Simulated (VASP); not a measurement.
Runs of VASP 6.6.1 on AgI2. The structure is tetragonal, space group P4/mmm (No. 123). The conventional cell has a = 4.405 Å, b = 4.405 Å, c = 3.895 Å, α = 90.00°, β = 90.00°, γ = 90.00°. Ag (site symmetry 4/mmm) is surrounded by 8 I at 2.94 Å. I (site symmetry mmm) has 4 Ag at 2.94 Å and 4 I at 3.11 Å as nearest neighbours. The cell was built by a generator and needn't be a form met in nature.

| task | cell | k mesh | cutoff (eV) | mesh quality | gap on the mesh (eV) | pressure (GPa) |
| --- | --- | --- | --- | --- | --- | --- |
| relaxation of cell and atoms | relaxed | 4 × 4 × 4 | 600 | coarse | none | 0.1 |
| single point | P4/mmm, 25.19 Å³/atom | 4 × 4 × 4 | 520 | coarse | none | 21.4 |
| single point | P4/mmm, 34.49 Å³/atom | 10 × 10 × 12 | 520 | not flagged | none | (a) |
| single point | P4/mmm, 34.59 Å³/atom | 4 × 4 × 4 | 520 | coarse | none | 0.1 |

Alike in all rows: level PBE; potentials or basis VASP PAW PBE potentials, release 64 (Ag, I); no spin polarisation; smearing gaussian 0.1 eV.

Question: Fill in the values left out.

Answer: (a) 0.0.

Caveats: some runs use coarse meshes; an odd number of electrons without spin polarisation forces a metal; a magnetic or distorted state may lie lower; the volume moved by over 15 % at a fixed basis, so the end points are rough (some runs); so large a pressure means that the cell lies far from this level's equilibrium, or that cutoff or potentials fall short (some runs).

A k mesh can miss the band edges, and the runs leave out spin-orbit coupling on Ag, I.

A gap of «none» marks a metal or a gap under the smearing width.

Wall times with 3 atoms in the input: PBE single point (3 runs), 36 s to 3.4 min each; PBE cell relaxation, 2.9 min. They ran on one MPI rank of AMD EPYC 7R43 (Zen 3) or Intel Xeon Platinum 8488C (Sapphire Rapids). Launch command: `mpirun -np 1 vasp_std > vasp.out`. Each time covers all that its run computed. The hosts were shared with other jobs.
